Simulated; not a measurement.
Input

```yaml
crystal:
  lattice:
    - [-1.8472029714, 1.5155327376, 1.3516362824]
    - [1.5155327376, -1.8472029714, 1.3516362824]
    - [3.3614655952, 3.3614655952, -1.959090923]
  atoms:
    - { symbol: Ti, position: [0.9585079447, 0.0414920553, 1.0] }
    - { symbol: Ti, position: [0.7914920553, 0.2085079447, 0.5] }
hamiltonian:
  xc: lda
  pseudopotentials:
    kind: paw
    paw:
      Ti: "pseudopotentials/Ti.paw"
basis:
  ecutwfc: 420
  fft_grid_basis: typed
kpoints:
  mp_grid: { grid: [16, 16, 8], shift: [0, 0, 0] }
magnetization:
  spin_polarized: false
scf:
  occupations: { method: fermi_dirac, width: 0.1 }
  lower_state_search: "off"
output:
  stress: true
```

and its output:

```
Warning: the record states the generating functional pbe (its physics header spells it `PBE`), which answers neither for hamiltonian.xc's functional nor for the lda family's — results may be inconsistent (PPs are generated against a specific XC)
Engine: dft, aarch64-unknown-linux-gnu
Pseudopotentials: kind: paw
Pseudopotential: Ti, paw, valence charge 12, recommended cutoff 420 eV (normal) 
Functional definition: SPW92
  exchange = slater_x
  correlation = pw_c
Crystal: 2 atoms, lattice volume = 28.372 Å³
Basis set: ecut = 420 eV, 573 PW (Γ)
Bands: 16, of which v1, the nominal top of the filled ones, is band 12 counted from 1 (11 counted from 0)
Symmetry: 4 space group operations
Space group: C2/c (ITA 15), of the structure as read, at distance tolerance 3.0e-5 Å
k-points: 554 of 2048
Non-local potential: Ti, projectors of the file, l = 0: 3, l = 1: 2, l = 2: 3, l = 3: 1
PAW form: soft (Blöchl's): semilocal exchange-correlation on the pseudo side does not see the compensation charge
PAW frozen core: Ti, regenerated for the run's functional, and the local potential with it (the file was generated under x = pbe(κ = 0.804, μ = 0.2195149727645171), c = pbe(β = 0.06672455060314922))
PAW one-centre angular grid: Ti, 590 points (default); XC on 64 Gauss nodes
Initial density: superposition of atomic densities (neutral atoms: chi_scale 0, normalization atom), corrected by the library's trained network
Initial wavefunctions: pseudopotential atomic-orbital guess
Functional: x = slater, c = lda
SCF iter   1: F=—  HF=-4900.419849 eV  |F-HF|=—  |Δ(HF+E_count)|=         —  Δρ=6.72e-3  dr2=6.22e-3  ethr=1.77e-3  ⟨swp⟩=4.5  Hψ=83476  notcnv=0  defer=29
automatic band count: the SCF goes on with 20 bands, as 16 were too few: the levels above may hold too much charge
SCF iter   2: F=—  HF=-4900.417886 eV  |F-HF|=—  |Δ(HF+E_count)|=   1.96e-3  Δρ=3.47e-3  dr2=1.63e-3  ethr=2.59e-5  ⟨swp⟩=1.0  Hψ=15512  notcnv=0  defer=29
SCF iter   3: F=—  HF=-4900.417448 eV  |F-HF|=—  |Δ(HF+E_count)|=   4.38e-4  Δρ=2.08e-4  dr2=4.18e-6  ethr=6.80e-6  ⟨swp⟩=3.0  Hψ=18329  notcnv=0  defer=29
SCF iter   4: F=—  HF=-4900.417449 eV  |F-HF|=—  |Δ(HF+E_count)|=   8.29e-7  Δρ=3.59e-5  dr2=1.85e-7  ethr=1.74e-8  ⟨swp⟩=2.3  Hψ=15651  notcnv=0  defer=29
iter 5 did not close the SCF: its close was put off for the readings that it lacked (scf_convergence_deferred on its scf_iter line)
SCF iter   5: F=-4900.417449 eV  HF=-4900.417449 eV  |F-HF|=4.04e-10  |Δ(HF+E_count)|=   2.93e-8  Δρ=6.86e-6  dr2=1.00e-8  ethr=7.73e-10  ⟨swp⟩=2.6  Hψ=17917  notcnv=0  defer=29
SCF iter   6: F=-4900.417449 eV  HF=-4900.417449 eV  |F-HF|=2.91e-11  |Δ(HF+E_count)|=   2.49e-9  Δρ=6.33e-7  dr2=5.27e-11  ethr=4.19e-11  ⟨swp⟩=2.0  Hψ=31249  notcnv=0
SCF 1 converged in 6 iterations: F = -4900.417449 eV  dr2 = 5.27e-11
SCF converged after 6 iterations
Free energy (F): -4900.417449 eV
Harris-Foulkes:  -4900.417449 eV  (|F-HF|=2.91e-11)
Internal energy: -4900.352494 eV  (E = F + TS)
E sigma→0 (E₀):  -4900.384971 eV
Entropy (-TS):   -0.064955 eV (-32.477 meV/atom)
Fermi energy:    16.509796 eV
--- Per-component energies (eV) ---
  E_band       = -229.240907
  E_kinetic    = 556.354279
  E_local      = -1408.396804  (includes V_loc(G=0)·N_el)
  E_nonlocal   = 25.677234
  E_hartree    = 595.918660
  E_xc         = -196.868822
  E_vxc        = -247.933656  (∫ρ·V_xc dr)
  E_paw        = -2000.120954  (= ΣΔE_a)
  E_vpaw       = -346.779700  (= ΣTr[D̂ρ^β])
  E_aug_tail   = 0.000209  (compensation charges beyond the density's cutoff)
  E_ewald      = -2473.568197
  E_core_change = 0.651901  (= ΣΔE_core)
  E_smearing   = -0.064955  (= −TS)
  E_closure    = 0.000000  (closes the sum)
  Σ components = -4900.417449   (vs F -4900.417449, Δ=0.00e0)
--- Stress (GPa, compression-positive) ---
       20.182692       0.484438       0.111115
        0.484438      20.182692       0.111115
        0.111115       0.111115      19.764752
  P = ⅓ Tr σ = 20.0434 GPa (200.434 kbar)
```

The run behind this (2 atoms in its input) needed 8.8 s (wall time) on 2 threads (processor not recorded). The program was a development build.
